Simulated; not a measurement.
# LaRuAsO (P4/nmm): magnetic orders compared

Aim: at the geometry relaxed with parallel moments, start LaRuAsO (P4/nmm) in several magnetic orders and compare their energies.

Program: an electronic-structure code. Level of theory: DFT r²SCAN, scalar-relativistic, plane waves, PAW. These are calculated values, not measurements.

## 1. The structure to begin with

Symmetry: P4/nmm, No. 129, tetragonal system. The conventional cell has a = 4.121 Å, b = 4.121 Å, c = 8.586 Å, α = 90.00°, β = 90.00°, γ = 90.00°. La (site symmetry 4mm) is surrounded by 4 O at 2.38 Å. As (site symmetry 4mm) has 4 Ru at 2.42 Å as nearest neighbours. Ru (site symmetry -4m2) has 4 As at 2.42 Å as nearest neighbours. O (site symmetry -4m2) is surrounded by 4 La at 2.38 Å.

Coordinates:

```xyz
8
Lattice="4.1208 0.0000 0.0000 0.0000 4.1208 0.0000 0.0000 0.0000 8.5856" Properties=species:S:1:pos:R:3 pbc="T T T"
La    2.0604    0.0000    1.2003
La    0.0000    2.0604    7.3853
As    2.0604    0.0000    5.5699
As    0.0000    2.0604    3.0156
Ru    0.0000    0.0000    4.2928
Ru    2.0604    2.0604    4.2928
O     0.0000    0.0000    0.0000
O     2.0604    2.0604    0.0000
```

An earlier run at r²SCAN left this cell at 18.224 Å³/atom and 0.00 GPa (8×8×4 mesh).

## 2. Antiferromagnetic, in the cell as typed

Input file input.yaml:

```yaml
crystal:
  lattice:
    - [4.1207782209, 0.0, 0.0]
    - [0.0, 4.1207782209, 0.0]
    - [0.0, 0.0, 8.5855833876]
  atoms:
    - { symbol: La, position: [0.5, 0.0, 0.1397990884] }
    - { symbol: La, position: [0.0, 0.5, 0.8602009116] }
    - { symbol: As, position: [0.5, 0.0, 0.6487551625] }
    - { symbol: As, position: [0.0, 0.5, 0.3512448375] }
    - { symbol: Ru, position: [0.0, 0.0, 0.5], spin: 1.0 }
    - { symbol: Ru, position: [0.5, 0.5, 0.5], spin: -1.0 }
    - { symbol: O, position: [0.0, 0.0, 0.0] }
    - { symbol: O, position: [0.5, 0.5, 0.0] }
basis:
  ecutwfc: 500
  ecutrho_ratio: 4
kpoints:
  mp_grid: { grid: [8, 8, 4] }
hamiltonian:
  xc: r2scan
scf:
  occupations: { method: gaussian, width: 0.05 }
  lower_state_search: "off"
output:
  forces: true
  stress: true
  eigenvalues: true
  populations: true
magnetization:
  spin_polarized: true
```

Launch:

```
$ dft run input.yaml --threads 4 --pin off --max-ram 10240MiB --backend cpu --events-out ev --progress --plain --runs-dir out
```

Standard output (excerpt; [...] marks lines left out):

```text
Warning: RAYON_NUM_THREADS=4 ignored (pool sized by the plan → 4); use --threads N
La: projections on atomic orbitals take those of the free atom [Kr 4d10] 4f0 5s2 5p6 5d1 6s2, of charge +0.00 (hamiltonian.pseudopotentials.projection_atoms); the dataset's partial waves leave at most 1.9e-5 of an orbital's norm unspanned inside its sphere
[...]
Pseudopotentials: kind: paw
Pseudopotential: La, paw, valence charge 11, recommended cutoff 500 eV (meta_gga), La.paw
Pseudopotential: As, paw, valence charge 15, recommended cutoff 500 eV (meta_gga), As.paw
Pseudopotential: Ru, paw, valence charge 16, recommended cutoff 500 eV (meta_gga), Ru.paw
Pseudopotential: O, paw, valence charge 6, recommended cutoff 500 eV (meta_gga), O.paw
Functional definition: r2SCAN
[...]
Crystal: 8 atoms, lattice volume = 145.790 Å³
Basis set: ecut = 500 eV, 3727 PW (Γ), exchange–correlation on 128×128×256 points (64 copies of the dense FFT grid, shifted against one another)
Bands: 59, of which v1, the nominal top of the filled ones, is band 48 counted from 1 (47 counted from 0)
Symmetry: 8 space group operations
Space group: P-4m2 (ITA 115), of the structure as read, at distance tolerance 5.3e-5 Å
Magnetic group: BNS 129.418 (UNI 1078), of the structure as read, at distance tolerance 5.3e-5 Å
k-points: 45 of 256 (time reversal used)
[...]
Starting moments: Σ|m| = 2 μB on 2 of 8 sites
Starting magnetic order: antiferromagnet; an inversion exchanges its spin sublattices: spin-degenerate at every k-point
[...]
WARN: the starting moments were not kept: the SCF closed with an absolute magnetisation of 1.8e-5 μB, where they sum to 2 μB in size (2 sites). That is at most 0.1 of that sum. Measured as dr2_m measures the in/out step, that magnetisation stands 4.9e-11 eV from none, at or under the [...]
this state was not tested for a lower state beside it, because the mixer in use, unlike msr1, does not test its closes by its own steps (another_mixer; see scf.mixing.algorithm and scf.lower_state_search)
SCF converged after 23 iterations
Magnetization: 0.0000 μB (48.0000 up, 48.0000 down)
Absolute magnetization: 0.0000 μB (∫|ρ↑−ρ↓|, with the PAW one-centre terms)
Spin contamination: 0.0000 ħ² per cell (⟨S²⟩ above its minimum at these occupations)
[...]
Free energy (F): -35188.643914 eV
[...]
E sigma→0 (E₀):  -35188.642132 eV
Entropy (-TS):   -0.003565 eV (-0.446 meV/atom)
Fermi energy:    13.586026 eV
[...]
--- Forces (eV/Å), atoms counted from 1 ---
  atom   1  La     0.00000000     0.00000000    -0.00107681
  atom   2  La    -0.00000000     0.00000000     0.00107681
  atom   3  As     0.00000000     0.00000000     0.00414554
  atom   4  As    -0.00000000     0.00000000    -0.00414554
  atom   5  Ru    -0.00000000     0.00000000     0.00000000
  atom   6  Ru     0.00000000     0.00000000     0.00000000
  atom   7  O     -0.00000000     0.00000000     0.00000000
  atom   8  O      0.00000000     0.00000000     0.00000000
[...]
--- Stress (GPa, compression-positive) ---
       -0.004843       0.000000       0.000000
        0.000000      -0.004843       0.000000
        0.000000       0.000000      -0.000736
  P = ⅓ Tr σ = -0.0035 GPa (-0.035 kbar)
--- Band table (eV; the first three rows and the last of 90) ---
[...]
--- Löwdin populations: 8 sites ---
  site symbol       q [e]    m [muB]
     0     La     10.1813    -0.0000
     1     La     10.1813    -0.0000
     2     As     15.1210     0.0000
     3     As     15.1210     0.0000
     4     Ru     15.9840    -0.0000
     5     Ru     15.9840     0.0000
     6      O      6.5468    -0.0000
     7      O      6.5468     0.0000
  spilling = 0.003479 (of n_electrons = 96.000000)
```

Wall time 2.1 min (4 threads of Intel Xeon at 2.70GHz, shared host); peak memory 1.3 GiB.

In short: volume 18.224 Å³/atom, pressure 0.00 GPa, metallic, no moment left.

In this order, neighbours among magnetic atoms: 0 of 4 parallel, 4 of 4 parallel (shell by shell, nearest first).

## 3. Ferromagnetic, larger cell

Input file input.yaml:

```yaml
crystal:
  lattice:
    - [4.1207782209, 0.0, 0.0]
    - [0.0, 4.1207782209, 0.0]
    - [0.0, 0.0, 17.1711667753]
  atoms:
    - { symbol: La, position: [0.5, 0.0, 0.0698995442] }
    - { symbol: La, position: [0.0, 0.5, 0.4301004558] }
    - { symbol: As, position: [0.5, 0.0, 0.3243775813] }
    - { symbol: As, position: [0.0, 0.5, 0.1756224187] }
    - { symbol: Ru, position: [0.0, 0.0, 0.25], spin: 1.0 }
    - { symbol: Ru, position: [0.5, 0.5, 0.25], spin: 1.0 }
    - { symbol: O, position: [0.0, 0.0, 0.0] }
    - { symbol: O, position: [0.5, 0.5, 0.0] }
    - { symbol: La, position: [0.5, 0.0, 0.5698995442] }
    - { symbol: La, position: [0.0, 0.5, 0.9301004558] }
    - { symbol: As, position: [0.5, 0.0, 0.8243775813] }
    - { symbol: As, position: [0.0, 0.5, 0.6756224187] }
    - { symbol: Ru, position: [0.0, 0.0, 0.75], spin: 1.0 }
    - { symbol: Ru, position: [0.5, 0.5, 0.75], spin: 1.0 }
    - { symbol: O, position: [0.0, 0.0, 0.5] }
    - { symbol: O, position: [0.5, 0.5, 0.5] }
basis:
  ecutwfc: 500
  ecutrho_ratio: 4
kpoints:
  mp_grid: { grid: [6, 6, 2] }
hamiltonian:
  xc: r2scan
scf:
  occupations: { method: gaussian, width: 0.05 }
  lower_state_search: "off"
output:
  forces: true
  stress: true
  eigenvalues: true
  populations: true
magnetization:
  spin_polarized: true
```

Launch:

```
$ dft run input.yaml --threads 4 --pin off --max-ram 10240MiB --backend cpu --events-out ev --progress --plain --runs-dir out
```

Standard output (excerpt; [...] marks lines left out):

```text
Warning: RAYON_NUM_THREADS=4 ignored (pool sized by the plan → 4); use --threads N
La: projections on atomic orbitals take those of the free atom [Kr 4d10] 4f0 5s2 5p6 5d1 6s2, of charge +0.00 (hamiltonian.pseudopotentials.projection_atoms); the dataset's partial waves leave at most 1.9e-5 of an orbital's norm unspanned inside its sphere
[...]
Pseudopotentials: kind: paw
Pseudopotential: La, paw, valence charge 11, recommended cutoff 500 eV (meta_gga), La.paw
Pseudopotential: As, paw, valence charge 15, recommended cutoff 500 eV (meta_gga), As.paw
Pseudopotential: Ru, paw, valence charge 16, recommended cutoff 500 eV (meta_gga), Ru.paw
Pseudopotential: O, paw, valence charge 6, recommended cutoff 500 eV (meta_gga), O.paw
Functional definition: r2SCAN
[...]
Crystal: 16 atoms, lattice volume = 291.580 Å³
Basis set: ecut = 500 eV, 7431 PW (Γ), exchange–correlation on 128×128×512 points (64 copies of the dense FFT grid, shifted against one another)
[...]
WARN: the starting moments were not kept: the SCF closed with an absolute magnetisation of 3.3e-5 μB, where they sum to 4 μB in size (4 sites). That is at most 0.1 of that sum. Measured as dr2_m measures the in/out step, that magnetisation stands 1.1e-10 eV from none, at or under the [...]
  atom   5  Ru     0.00000000    -0.00000000     0.00000000
  atom   6  Ru     0.00000000     0.00000000     0.00000000
  atom   7  O     -0.00000000     0.00000000     0.00000000
  atom   8  O     -0.00000000    -0.00000000    -0.00000000
[...]
--- Stress (GPa, compression-positive) ---
        0.180697      -0.000000       0.000000
        0.000000       0.180697       0.000000
        0.000000       0.000000      -0.359278
  P = ⅓ Tr σ = 0.0007 GPa (0.007 kbar)
--- Band table (eV; the first three rows and the last of 40) ---
[...]
--- Löwdin populations: 16 sites ---
  site symbol       q [e]    m [muB]
     0     La     10.1789    -0.0000
     1     La     10.1789    -0.0000
     2     As     15.1210     0.0000
     3     As     15.1210     0.0000
     4     Ru     15.9866    -0.0000
     5     Ru     15.9866    -0.0000
     6      O      6.5469     0.0000
     7      O      6.5469     0.0000
     8     La     10.1789    -0.0000
     9     La     10.1789    -0.0000
    10     As     15.1210     0.0000
    11     As     15.1210     0.0000
    12     Ru     15.9866    -0.0000
    13     Ru     15.9866    -0.0000
    14      O      6.5469     0.0000
    15      O      6.5469     0.0000
  spilling = 0.003468 (of n_electrons = 192.000000)
```

Wall time 2.3 min (4 threads of Intel Xeon at 2.70GHz, shared host); peak memory 2.6 GiB.

Result: volume 18.224 Å³/atom, pressure 0.00 GPa, no gap, no moment left.

## 4. Antiferromagnetic, propagation vector (0, 0, 1/2)

input.yaml, as its differences from that of step 3:

```diff
@@ -18,4 +18,4 @@
     - { symbol: As, position: [0.0, 0.5, 0.6756224187] }
-    - { symbol: Ru, position: [0.0, 0.0, 0.75], spin: 1.0 }
-    - { symbol: Ru, position: [0.5, 0.5, 0.75], spin: 1.0 }
+    - { symbol: Ru, position: [0.0, 0.0, 0.75], spin: -1.0 }
+    - { symbol: Ru, position: [0.5, 0.5, 0.75], spin: -1.0 }
     - { symbol: O, position: [0.0, 0.0, 0.5] }
```

Launch:

```
$ dft run input.yaml --threads 4 --pin off --max-ram 10240MiB --backend cpu --events-out ev --progress --plain --runs-dir out
```

Standard output (excerpt; [...] marks lines left out):

```text
Warning: RAYON_NUM_THREADS=4 ignored (pool sized by the plan → 4); use --threads N
La: projections on atomic orbitals take those of the free atom [Kr 4d10] 4f0 5s2 5p6 5d1 6s2, of charge +0.00 (hamiltonian.pseudopotentials.projection_atoms); the dataset's partial waves leave at most 1.9e-5 of an orbital's norm unspanned inside its sphere
[...]
Pseudopotentials: kind: paw
Pseudopotential: La, paw, valence charge 11, recommended cutoff 500 eV (meta_gga), La.paw
Pseudopotential: As, paw, valence charge 15, recommended cutoff 500 eV (meta_gga), As.paw
Pseudopotential: Ru, paw, valence charge 16, recommended cutoff 500 eV (meta_gga), Ru.paw
Pseudopotential: O, paw, valence charge 6, recommended cutoff 500 eV (meta_gga), O.paw
Functional definition: r2SCAN
[...]
Crystal: 16 atoms, lattice volume = 291.580 Å³
Basis set: ecut = 500 eV, 7431 PW (Γ), exchange–correlation on 128×128×512 points (64 copies of the dense FFT grid, shifted against one another)
[...]
WARN: the starting moments were not kept: the SCF closed with an absolute magnetisation of 2.1e-5 μB, where they sum to 4 μB in size (4 sites). That is at most 0.1 of that sum. Measured as dr2_m measures the in/out step, that magnetisation stands 3.8e-11 eV from none, at or under the [...]
  atom   5  Ru     0.00000000     0.00000000    -0.00000000
  atom   6  Ru     0.00000000     0.00000000    -0.00000000
  atom   7  O      0.00000000     0.00000000    -0.00000000
  atom   8  O      0.00000000     0.00000000    -0.00000000
[...]
--- Stress (GPa, compression-positive) ---
        0.180696       0.000000       0.000000
        0.000000       0.180696       0.000000
        0.000000       0.000000      -0.359279
  P = ⅓ Tr σ = 0.0007 GPa (0.007 kbar)
--- Band table (eV; the first three rows and the last of 40) ---
[...]
--- Löwdin populations: 16 sites ---
  site symbol       q [e]    m [muB]
     0     La     10.1789    -0.0000
     1     La     10.1789    -0.0000
     2     As     15.1210    -0.0000
     3     As     15.1210    -0.0000
     4     Ru     15.9866     0.0000
     5     Ru     15.9866     0.0000
     6      O      6.5469     0.0000
     7      O      6.5469     0.0000
     8     La     10.1789     0.0000
     9     La     10.1789     0.0000
    10     As     15.1210     0.0000
    11     As     15.1210     0.0000
    12     Ru     15.9866    -0.0000
    13     Ru     15.9866    -0.0000
    14      O      6.5469     0.0000
    15      O      6.5469     0.0000
  spilling = 0.003468 (of n_electrons = 192.000000)
```

It took 69 s on 4 threads of Intel Xeon at 2.70GHz, shared host; peak memory 2.6 GiB.

Result: volume 18.224 Å³/atom, pressure 0.00 GPa, a metal on this mesh, no moment left.

In this order, neighbours among magnetic atoms: 4 of 4 parallel, 4 of 4 parallel (shell by shell, nearest first).

## 5. No spin polarisation

Input file input.yaml:

```yaml
crystal:
  lattice:
    - [4.1207782209, 0.0, 0.0]
    - [0.0, 4.1207782209, 0.0]
    - [0.0, 0.0, 8.5855833876]
  atoms:
    - { symbol: La, position: [0.5, 0.0, 0.1397990884] }
    - { symbol: La, position: [0.0, 0.5, 0.8602009116] }
    - { symbol: As, position: [0.5, 0.0, 0.6487551625] }
    - { symbol: As, position: [0.0, 0.5, 0.3512448375] }
    - { symbol: Ru, position: [0.0, 0.0, 0.5] }
    - { symbol: Ru, position: [0.5, 0.5, 0.5] }
    - { symbol: O, position: [0.0, 0.0, 0.0] }
    - { symbol: O, position: [0.5, 0.5, 0.0] }
basis:
  ecutwfc: 500
  ecutrho_ratio: 4
kpoints:
  mp_grid: { grid: [8, 8, 4] }
hamiltonian:
  xc: r2scan
scf:
  occupations: { method: gaussian, width: 0.05 }
output:
  forces: true
  stress: true
  eigenvalues: true
```

Launch:

```
$ dft run input.yaml --threads 4 --pin off --max-ram 10240MiB --backend cpu --events-out ev --progress --plain --runs-dir out
```

Standard output (excerpt; [...] marks lines left out):

```text
Warning: RAYON_NUM_THREADS=4 ignored (pool sized by the plan → 4); use --threads N
[...]
Pseudopotentials: kind: paw
Pseudopotential: La, paw, valence charge 11, recommended cutoff 500 eV (meta_gga), La.paw
Pseudopotential: As, paw, valence charge 15, recommended cutoff 500 eV (meta_gga), As.paw
Pseudopotential: Ru, paw, valence charge 16, recommended cutoff 500 eV (meta_gga), Ru.paw
Pseudopotential: O, paw, valence charge 6, recommended cutoff 500 eV (meta_gga), O.paw
Functional definition: r2SCAN
[...]
Crystal: 8 atoms, lattice volume = 145.790 Å³
Basis set: ecut = 500 eV, 3727 PW (Γ), exchange–correlation on 128×128×256 points (64 copies of the dense FFT grid, shifted against one another)
Bands: 58, of which v1, the nominal top of the filled ones, is band 48 counted from 1 (47 counted from 0)
Symmetry: 16 space group operations
[...]
SCF converged after 11 iterations
Free energy (F): -35188.643914 eV
[...]
E sigma→0 (E₀):  -35188.642132 eV
Entropy (-TS):   -0.003565 eV (-0.446 meV/atom)
Fermi energy:    13.585979 eV
[...]
--- Forces (eV/Å), atoms counted from 1 ---
  atom   1  La     0.00000000     0.00000000    -0.00104822
  atom   2  La     0.00000000     0.00000000     0.00104822
  atom   3  As     0.00000000     0.00000000     0.00411435
  atom   4  As     0.00000000     0.00000000    -0.00411435
  atom   5  Ru     0.00000000     0.00000000     0.00000000
  atom   6  Ru     0.00000000     0.00000000     0.00000000
  atom   7  O      0.00000000     0.00000000     0.00000000
  atom   8  O      0.00000000     0.00000000     0.00000000
[...]
--- Stress (GPa, compression-positive) ---
       -0.004901       0.000000       0.000000
        0.000000      -0.004901       0.000000
        0.000000       0.000000      -0.000618
  P = ⅓ Tr σ = -0.0035 GPa (-0.035 kbar)
--- Band table (eV; the first three rows and the last of 45) ---
[...]
```

Run time: 19 s. Hardware: 4 threads of Intel Xeon at 2.70GHz, shared host; peak memory 1.1 GiB.

This gives: volume 18.224 Å³/atom, pressure 0.00 GPa, no gap.

## 6. Comparison

Orders of one name are numbered as they were run above.

```csv
order,above the lowest (meV/atom),largest moment (μB),pressure (GPa),gap on the mesh (eV),order kept
ferromagnetic,0.0,0.00,0.0,0.00,no
"antiferromagnetic, in the cell as typed",0.0,0.00,0.0,0.00,no
"antiferromagnetic, propagation vector (0, 0, 1/2)",0.0,0.00,0.0,0.00,no
no spin polarisation,0.0,0.00,0.0,0.00,yes
```

The first row is the run of the earlier session that started with parallel moments (-4398.5803 eV/atom). A larger cell is measured against the parallel state in that same cell where that was run, so that mesh errors cancel.

The work goes on in this order: no spin polarisation, the lowest.

## 7. Relaxing the chosen order

input.yaml, as its differences from that of step 5:

```diff
@@ -27 +27,5 @@
   eigenvalues: true
+relax:
+  f_tol: 0.01
+  max_steps: 30
+  cell: { stress_tol: 0.05 }
```

Launch:

```
$ dft run input.yaml --threads 4 --pin off --max-ram 10240MiB --backend cpu --events-out ev --progress --plain --runs-dir out
```

Standard output (excerpt; [...] marks lines left out):

```text
Warning: RAYON_NUM_THREADS=4 ignored (pool sized by the plan → 4); use --threads N
[...]
Pseudopotentials: kind: paw
Pseudopotential: La, paw, valence charge 11, recommended cutoff 500 eV (meta_gga), La.paw
Pseudopotential: As, paw, valence charge 15, recommended cutoff 500 eV (meta_gga), As.paw
Pseudopotential: Ru, paw, valence charge 16, recommended cutoff 500 eV (meta_gga), Ru.paw
Pseudopotential: O, paw, valence charge 6, recommended cutoff 500 eV (meta_gga), O.paw
Functional definition: r2SCAN
[...]
Crystal: 8 atoms, lattice volume = 145.790 Å³
Basis set: ecut = 500 eV, 3727 PW (Γ), exchange–correlation on 128×128×256 points (64 copies of the dense FFT grid, shifted against one another)
Bands: 58, of which v1, the nominal top of the filled ones, is band 48 counted from 1 (47 counted from 0)
Symmetry: 16 space group operations
[...]
        0.000000       0.000000      -0.000751
  P = ⅓ Tr σ = -0.0035 GPa (-0.035 kbar)
--- Band table (eV; the first three rows and the last of 45) ---
[...]
--- Relaxed structure (1 steps of the walk, 1 accepted, 1 SCFs on fresh bases) ---
  F+E_penalty+E_count = -35188.64391444 eV   max|allowed force component| = 4.149e-3 eV/Å   (the final SCF, on the basis selected at the relaxed cell)
  cell:  # Å, volume = 145.7902 Å³
    - [4.1207782209, 0.0, 0.0]
    - [0.0, 4.1207782209, 0.0]
    - [0.0, 0.0, 8.5855833876]
  atoms:
    - { symbol: La, position: [0.49999999999999994, 0.0, 0.1397990884] }
    - { symbol: La, position: [0.0, 0.49999999999999994, 0.8602009115999999] }
    - { symbol: As, position: [0.49999999999999994, 0.0, 0.6487551624999999] }
    - { symbol: As, position: [0.0, 0.49999999999999994, 0.35124483749999996] }
    - { symbol: Ru, position: [0.0, 0.0, 0.49999999999999994] }
    - { symbol: Ru, position: [0.49999999999999994, 0.49999999999999994, 0.49999999999999994] }
    - { symbol: O, position: [0.0, 0.0, 0.0] }
    - { symbol: O, position: [0.49999999999999994, 0.49999999999999994, 0.0] }
```

It took 42 s on 4 threads of Intel Xeon at 2.70GHz, shared host; peak memory 1.1 GiB.

Relaxation path:

```csv
step,energy from step 1 (meV/atom),largest force component (eV/Å),pressure (GPa),volume (Å³/atom)
1,0.0,0.004,0.00,18.224
2,0.0,0.004,0.00,18.224
```

Step 1 is the start. Step 2 repeats the geometry before it on a plane-wave basis chosen anew for the final cell, which leaves the energy as it was. The run keeps the 16 symmetry operations that it found, so it can't reach a distortion that breaks them.

In short: volume 18.224 Å³/atom, pressure 0.00 GPa, a metal on this mesh.

## 8. Results

```
                  quantity                      value
              orders tried                          4
                    lowest       no spin polarisation
      largest moment there                    0.00 μB
volume in the chosen order  18.22 Å³/atom at 0.00 GPa
```

In words: Of the orders that kept their pattern, the lowest is: no spin polarisation. Where the order wasn't kept, moments died or turned during the run, so that row belongs to another state than the one started. Only these orders were tried, at zero temperature; the one found in experiment may not be among them. A run loses the moments it was seeded with; other starts can end magnetic.
